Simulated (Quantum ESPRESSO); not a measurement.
# CdO (P6_3mc) in Quantum ESPRESSO: single point with PBEsol

Aim: the single point of CdO with PBEsol.

Program: Quantum ESPRESSO 7.5. These are calculated values, not measurements. Logs are shortened: lines on timing, memory, paths and dates and some standing lists are left out, and cuts for length are marked.

**1. The crystal as given**

It takes space group P6_3mc (No. 186, hexagonal). Conventional cell: a = 3.174 Å, b = 3.174 Å, c = 5.113 Å, α = 90.00°, β = 90.00°, γ = 120.00°. Around Cd (site symmetry 3m) lie 4 O at 1.93 to 1.94 Å. O (site symmetry 3m) is surrounded by 4 Cd at 1.93 to 1.94 Å.

Measurements of this composition are mostly on another form, of space group No. 225.

**2. Single point, PBEsol**

The input, pw.in:

```
&CONTROL
  calculation = 'scf'
  prefix = 'pwscf'
  outdir = './tmp'
  pseudo_dir = './pseudo'
  tprnfor = .true.
  tstress = .true.
  disk_io = 'nowf'
/
&SYSTEM
  ibrav = 0
  nat = 4
  ntyp = 2
  ecutwfc = 45
  ecutrho = 360
  nbnd = 26
  occupations = 'smearing'
  smearing = 'fd'
  degauss = 0.00367493
/
&ELECTRONS
  conv_thr = 8d-10
  electron_maxstep = 120
  mixing_beta = 0.5
/
ATOMIC_SPECIES
Cd   112.4140 cd_pbesol_v1.uspp.F.UPF
O     15.9990 o_pbesol_v1.2.uspp.F.UPF
CELL_PARAMETERS angstrom
   3.1740000000    0.0000000000    0.0000000000
  -1.5870000000    2.7487646316    0.0000000000
   0.0000000000    0.0000000000    5.1130000000
ATOMIC_POSITIONS crystal
Cd     0.3333333333    0.6666666667    0.0000000000
Cd     0.6666666667    0.3333333333    0.5000000000
O      0.3333333333    0.6666666667    0.3800000000
O      0.6666666667    0.3333333333    0.8800000000
K_POINTS automatic
8 8 5 0 0 0
```

Potentials or basis: GBRV 1.5 PBEsol.

On the command line:

```
$ OMP_NUM_THREADS=1 pw.x -in pw.in > pw.out
```

pw.out:

```text
This program is part of the open-source Quantum ESPRESSO suite
     for quantum simulation of materials; please cite
         "P. Giannozzi et al., J. Phys.:Condens. Matter 21 395502 (2009);
         "P. Giannozzi et al., J. Phys.:Condens. Matter 29 465901 (2017);
         "P. Giannozzi et al., J. Chem. Phys. 152 154105 (2020);
     in publications or presentations arising from this work. More details at

     Message from routine setup:
     using ibrav=0 with symmetry is DISCOURAGED, use correct ibrav instead

     G-vector sticks info
     --------------------
     sticks:   dense  smooth     PW     G-vecs:    dense   smooth      PW
     Sum         889     439    139                34751    12299    2069

     Using Slab Decomposition

     bravais-lattice index     =            0
     lattice parameter (alat)  =       5.9980  a.u.
     unit-cell volume          =     301.0349 (a.u.)^3
     number of atoms/cell      =            4
     number of atomic types    =            2
     number of electrons       =        36.00
     number of Kohn-Sham states=           26
     kinetic-energy cutoff     =      45.0000  Ry
     charge density cutoff     =     360.0000  Ry
     scf convergence threshold =      8.0E-10
     mixing beta               =       0.5000
     number of iterations used =            8  plain     mixing
     Exchange-correlation= SLA  PW   PSX  PSC
                           (   1   4  10   8   0   0   0)

     celldm(1)=   5.997991  celldm(2)=   0.000000  celldm(3)=   0.000000
     celldm(4)=   0.000000  celldm(5)=   0.000000  celldm(6)=   0.000000

     crystal axes: (cart. coord. in units of alat)
               a(1) = (   1.000000   0.000000   0.000000 )
               a(2) = (  -0.500000   0.866025   0.000000 )
               a(3) = (   0.000000   0.000000   1.610901 )

     reciprocal axes: (cart. coord. in units 2 pi/alat)
               b(1) = (  1.000000  0.577350 -0.000000 )
               b(2) = (  0.000000  1.154701  0.000000 )
               b(3) = (  0.000000 -0.000000  0.620771 )

     PseudoPot. # 1 for Cd read from file:
     cd_pbesol_v1.uspp.F.UPF
     Pseudo is Ultrasoft + core correction, Zval = 12.0
     Generated by new atomic code, or converted to UPF format
     Using radial grid of  889 points,  6 beta functions with:
                l(1) =   0
                l(2) =   0
                l(3) =   1
                l(4) =   1
                l(5) =   2
                l(6) =   2
     Q(r) pseudized with  6 coefficients,  rinner =    1.000   1.000   1.000
                                                       1.000   1.000

     PseudoPot. # 2 for O  read from file:
     o_pbesol_v1.2.uspp.F.UPF
     Pseudo is Ultrasoft + core correction, Zval =  6.0
     Generated by new atomic code, or converted to UPF format
     Using radial grid of  737 points,  5 beta functions with:
                l(1) =   0
                l(2) =   0
                l(3) =   1
                l(4) =   1
                l(5) =   2
     Q(r) pseudized with  8 coefficients,  rinner =    0.900   0.900   0.900
                                                       0.900   0.900

     atomic species   valence    mass     pseudopotential
     Cd               12.00   112.41400     Cd( 1.00)
     O                 6.00    15.99900     O ( 1.00)

     12 Sym. Ops. (no inversion) found ( 6 have fractional translation)

   Cartesian axes

     site n.     atom                  positions (alat units)
         1        Cd     tau(   1) = (  -0.0000000   0.5773503   0.0000000  )
         2        Cd     tau(   2) = (   0.5000000   0.2886751   0.8054505  )
         3        O      tau(   3) = (  -0.0000000   0.5773503   0.6121424  )
         4        O      tau(   4) = (   0.5000000   0.2886751   1.4175929  )

     number of k points=    30  Fermi-Dirac smearing, width (Ry)=  0.0037
                       cart. coord. in units 2pi/alat
        k(    1) = (   0.0000000   0.0000000   0.0000000), wk =   0.0062500
        k(    2) = (   0.0000000   0.0000000   0.1241541), wk =   0.0125000
        k(    3) = (   0.0000000   0.0000000   0.2483082), wk =   0.0125000
        k(    4) = (   0.0000000   0.1443376   0.0000000), wk =   0.0375000
        k(    5) = (   0.0000000   0.1443376   0.1241541), wk =   0.0750000
        k(    6) = (   0.0000000   0.1443376   0.2483082), wk =   0.0750000
[... 22 lines left out ...]
        k(   29) = (   0.2500000   0.5773503   0.1241541), wk =   0.0750000
        k(   30) = (   0.2500000   0.5773503   0.2483082), wk =   0.0750000

     Dense  grid:    34751 G-vectors     FFT dimensions: (  40,  40,  60)

     Smooth grid:    12299 G-vectors     FFT dimensions: (  25,  25,  48)

     Initial potential from superposition of free atoms

     starting charge      34.9999, renormalised to      36.0000

     negative rho (up, down):  4.277E-02 0.000E+00
     Starting wfcs are   26 randomized atomic wfcs

     Self-consistent Calculation

     iteration #  1     ecut=    45.00 Ry     beta= 0.50
     Davidson diagonalization with overlap
     ethr =  1.00E-02,  avg # of iterations =  4.3

     negative rho (up, down):  4.242E-02 0.000E+00

     total energy              =    -292.91114981 Ry
     estimated scf accuracy    <       0.51968397 Ry

     iteration #  2     ecut=    45.00 Ry     beta= 0.50
     Davidson diagonalization with overlap
     ethr =  1.44E-03,  avg # of iterations =  2.0

     negative rho (up, down):  4.326E-02 0.000E+00

     total energy              =    -293.07784500 Ry
     estimated scf accuracy    <       0.17471019 Ry

     iteration #  3     ecut=    45.00 Ry     beta= 0.50
     Davidson diagonalization with overlap
     ethr =  4.85E-04,  avg # of iterations =  2.0

     negative rho (up, down):  4.433E-02 0.000E+00

     total energy              =    -293.10818788 Ry
     estimated scf accuracy    <       0.00329581 Ry

     iteration #  4     ecut=    45.00 Ry     beta= 0.50
     Davidson diagonalization with overlap
     c_bands:  1 eigenvalues not converged
     ethr =  9.16E-06,  avg # of iterations =  5.0

     negative rho (up, down):  4.439E-02 0.000E+00

     total energy              =    -293.10893150 Ry
     estimated scf accuracy    <       0.00009724 Ry

     iteration #  5     ecut=    45.00 Ry     beta= 0.50
     Davidson diagonalization with overlap
     ethr =  2.70E-07,  avg # of iterations =  5.7

     negative rho (up, down):  4.466E-02 0.000E+00

     total energy              =    -293.10904996 Ry
     estimated scf accuracy    <       0.00001025 Ry

     iteration #  6     ecut=    45.00 Ry     beta= 0.50
     Davidson diagonalization with overlap
     ethr =  2.85E-08,  avg # of iterations =  2.7

     negative rho (up, down):  4.461E-02 0.000E+00

     total energy              =    -293.10905058 Ry
     estimated scf accuracy    <       0.00000699 Ry

     iteration #  7     ecut=    45.00 Ry     beta= 0.50
     Davidson diagonalization with overlap
     ethr =  1.94E-08,  avg # of iterations =  2.0

     negative rho (up, down):  4.461E-02 0.000E+00

     total energy              =    -293.10905139 Ry
     estimated scf accuracy    <       0.00000004 Ry

     iteration #  8     ecut=    45.00 Ry     beta= 0.50
     Davidson diagonalization with overlap
     ethr =  1.23E-10,  avg # of iterations =  7.9

     negative rho (up, down):  4.462E-02 0.000E+00

     total energy              =    -293.10905159 Ry
     estimated scf accuracy    <          7.1E-09 Ry

     iteration #  9     ecut=    45.00 Ry     beta= 0.50
     Davidson diagonalization with overlap
     ethr =  1.96E-11,  avg # of iterations =  2.1

     negative rho (up, down):  4.462E-02 0.000E+00

     End of self-consistent calculation

          k = 0.0000 0.0000 0.0000 (  1545 PWs)   bands (ev):

    -6.5788  -5.9035   4.1049   4.1049   4.1792   4.4809   4.4809   5.7615
     6.1963   6.1963   6.8095   6.8095   7.8087  12.5026  12.5026  12.8744
    13.3785  13.8067  13.8067  18.3136  20.6844  27.3227  27.4399  27.4399
    28.2985  28.2985

          k = 0.0000 0.0000 0.1242 (  1527 PWs)   bands (ev):

    -6.5079  -5.9597   4.1231   4.1231   4.1417   4.4255   4.4255   5.1492
     6.2747   6.2747   6.7750   6.7750   8.7337  12.3630  12.6184  12.6184
    13.6763  13.6763  14.0552  17.6845  21.2837  26.1607  27.3659  27.3659
    28.0003  28.0003

          k = 0.0000 0.0000 0.2483 (  1538 PWs)   bands (ev):

    -6.3272  -6.1167   4.1546   4.1878   4.1878   4.3022   4.3022   4.4545
     6.4623   6.4623   6.6559   6.6559  10.2314  11.4974  12.9330  12.9330
    13.3388  13.3388  15.1979  16.4853  22.5019  24.1626  27.3213  27.3213
    27.5376  27.5376

          k = 0.0000 0.1443 0.0000 (  1547 PWs)   bands (ev):

    -6.4881  -5.8671   4.0483   4.2048   4.2894   4.5282   4.6313   5.6915
     6.0998   6.1845   6.8315   7.1272   7.7542  11.8025  12.2174  12.6077
    13.2584  13.6347  14.2495  19.0141  20.7873  25.1698  27.1318  27.1327
    28.7270  29.0751

          k = 0.0000 0.1443 0.1242 (  1539 PWs)   bands (ev):
[... 34 lines left out ...]
          k = 0.0000 0.4330 0.0000 (  1535 PWs)   bands (ev):

    -6.0288  -5.7282   4.0609   4.5434   4.6348   5.3425   5.5196   5.5847
     6.1688   6.5127   6.9186   7.6331   8.1524   8.9666  10.4326  10.6268
    12.2692  12.6079  17.3357  20.5774  21.2691  22.4881  25.0192  25.2818
    27.5230  28.0711

          k = 0.0000 0.4330 0.1242 (  1532 PWs)   bands (ev):

    -5.9914  -5.7474   4.0279   4.4696   4.6207   5.2891   5.4068   5.4082
     6.2939   6.5408   6.8593   7.3691   8.5439   9.3189  10.4653  10.8587
    12.3143  12.4488  17.3682  19.8522  21.5626  22.6510  24.7286  25.8631
    27.4607  27.8825

          k = 0.0000 0.4330 0.2483 (  1535 PWs)   bands (ev):

    -5.9014  -5.8077   4.0107   4.1675   4.8368   5.1359   5.1916   5.2137
     6.6210   6.6273   6.7375   7.0046   9.0506   9.4296  11.1505  11.4085
    12.0089  12.0270  17.7770  18.7359  21.9079  22.3991  25.1422  26.0715
    27.4098  27.5607

          k = 0.0000-0.5774 0.0000 (  1558 PWs)   bands (ev):

    -5.9193  -5.7181   4.0702   4.5741   4.8453   5.3571   5.7455   5.9060
     6.3559   6.7054   6.9468   7.2513   8.5175   8.5268   9.6768  10.2087
    11.9637  12.3420  18.8568  19.5342  21.0065  23.0542  24.5106  25.0961
    27.6547  27.8803

          k = 0.0000-0.5774 0.1242 (  1540 PWs)   bands (ev):

    -5.8912  -5.7278   4.0301   4.5733   4.6653   5.3573   5.6112   5.7873
     6.6018   6.7148   6.8889   7.2398   8.4044   8.5018  10.2208  10.4737
    12.0351  12.1779  18.6495  19.3845  21.1352  22.6492  24.7188  25.6023
    27.5674  27.7595

          k = 0.0000-0.5774 0.2483 (  1514 PWs)   bands (ev):

    -5.8260  -5.7632   4.0069   4.1800   4.9216   5.2809   5.4142   5.5741
     6.7442   6.8007   6.9528   7.1634   8.3656   8.4326  11.0799  11.2076
    11.7194  11.9117  18.5725  18.9669  21.3910  21.8867  25.3904  26.1787
    27.4645  27.5432

          k = 0.1250 0.2165 0.0000 (  1545 PWs)   bands (ev):

    -6.3311  -5.8094   4.0806   4.2837   4.4459   4.6312   4.9382   5.7101
     5.9732   6.1910   6.8558   7.6096   7.6694  10.9224  11.3624  12.1220
    13.0011  13.2597  15.1844  20.1115  20.9717  23.8586  25.0797  27.7848
    27.8665  29.1599

          k = 0.1250 0.2165 0.1242 (  1544 PWs)   bands (ev):

    -6.2735  -5.8500   4.0636   4.2972   4.4131   4.5698   4.8702   5.2371
     6.1186   6.2829   6.8030   7.1001   8.8791  11.0674  11.4387  12.0091
    12.9255  13.1071  15.4461  19.0880  21.8556  23.9674  25.2250  26.6813
    27.1755  28.5218

          k = 0.1250 0.2165 0.2483 (  1547 PWs)   bands (ev):

    -6.1294  -5.9667   4.0679   4.2193   4.4319   4.4982   4.7262   4.7348
     6.4418   6.4584   6.6572   6.7903  10.3081  11.1986  11.5175  12.1890
    12.3497  12.7041  16.3585  17.6848  22.9599  23.9589  25.2644  25.2979
    26.8458  27.4872

          k = 0.1250 0.3608 0.0000 (  1529 PWs)   bands (ev):

    -6.1007  -5.7428   4.1595   4.4170   4.6397   4.9842   5.4156   5.7473
     5.9424   6.3551   6.9057   7.6382   8.1962   9.5559  10.4913  10.9229
    12.4800  12.6681  16.8215  20.8387  21.8703  22.3742  24.4055  25.8643
    27.0580  28.3755
[... 57 lines left out ...]
          k = 0.2500 0.5774 0.0000 (  1522 PWs)   bands (ev):

    -5.8207  -5.7390   4.1006   4.8235   5.1787   5.7780   5.8382   5.9430
     6.1693   6.3760   7.0703   7.1421   8.3605   8.7299   8.9723  10.6330
    11.0811  11.6237  20.3719  20.7166  21.0420  22.1946  24.6326  25.2714
    25.4050  27.8147

          k = 0.2500 0.5774 0.1242 (  1526 PWs)   bands (ev):

    -5.8037  -5.7374   4.1944   4.7110   4.9141   5.5608   5.7453   5.7928
     6.2690   6.4175   7.2557   7.3732   8.4818   8.8643   8.9147  10.9320
    10.9756  11.6746  20.2915  20.6519  21.1119  22.2325  23.7433  24.6129
    25.9349  28.7478

          k = 0.2500 0.5774 0.2483 (  1524 PWs)   bands (ev):

    -5.7681  -5.7427   4.3743   4.5351   4.6751   5.0777   5.6718   5.6827
     6.3487   6.4055   7.5951   7.7095   8.4146   8.6129   9.6788  10.4597
    11.4967  11.7761  20.2866  20.4781  21.3632  21.9784  22.9913  23.5661
    27.3371  29.1573

     the Fermi energy is    13.8338 ev

!    total energy              =    -293.10905159 Ry
     estimated scf accuracy    <          1.9E-10 Ry
     smearing contrib. (-TS)   =      -0.00006459 Ry
     internal energy E=F+TS    =    -293.10898700 Ry

     The total energy is F=E-TS. E is the sum of the following terms:
     one-electron contribution =     -32.35684621 Ry
     hartree contribution      =      55.33438022 Ry
     xc contribution           =     -93.56936566 Ry
     ewald contribution        =    -222.51715535 Ry

     convergence has been achieved in   9 iterations

     negative rho (up, down):  4.462E-02 0.000E+00

     Forces acting on atoms (cartesian axes, Ry/au):

     atom    1 type  1   force =     0.00000000    0.00000000    0.00009325
     atom    2 type  1   force =     0.00000000   -0.00000000    0.00009325
     atom    3 type  2   force =    -0.00000000    0.00000000   -0.00009325
     atom    4 type  2   force =     0.00000000    0.00000000   -0.00009325

     Total force =     0.000186     Total SCF correction =     0.000023
     SCF correction compared to forces is large: reduce conv_thr to get better values

     Computing stress (Cartesian axis) and pressure

     negative rho (up, down):  4.462E-02 0.000E+00
          total   stress  (Ry/bohr**3)                   (kbar)     P=      955.85
   0.00660154  -0.00000000   0.00000000          971.12       -0.00        0.00
  -0.00000000   0.00660154   0.00000000           -0.00      971.12        0.00
   0.00000000   0.00000000   0.00629009            0.00        0.00      925.30

=------------------------------------------------------------------------------=
   JOB DONE.
=------------------------------------------------------------------------------=
```

Wall time 14 s (1 thread of Intel Xeon 6975P-C (Granite Rapids), shared host); peak memory 0.18 GiB.

What came out:

| Property | Result |
| --- | --- |
| Free energy | -3987.9518 eV |
| Pressure | 95.6 GPa |
| Band gap on the k mesh | none (metal or under the smearing width) |

Forces on the atoms (eV/Å):
```
Cd   0.000  0.000  0.002
Cd   0.000  0.000  0.002
O    0.000  0.000 -0.002
O    0.000  0.000 -0.002
```

Stress tensor (GPa, compression positive):
```
97.11  0.00  0.00
 0.00 97.11  0.00
 0.00  0.00 92.53
```

Levels at points of the mesh, in eV from the Fermi level:
| k point | band 16 | band 17 | band 18 | band 19 | band 20 | band 21 |
| --- | --- | --- | --- | --- | --- | --- |
| (0.00, 0.00, 0.00) | -0.96 | -0.46 | -0.03 | -0.03 | 4.48 | 6.85 |
| (0.00, -0.50, 0.00) | -3.63 | -1.87 | -1.49 | 5.02 | 5.70 | 7.17 |

Caveat: the pressure on the cell as given is tens of GPa.
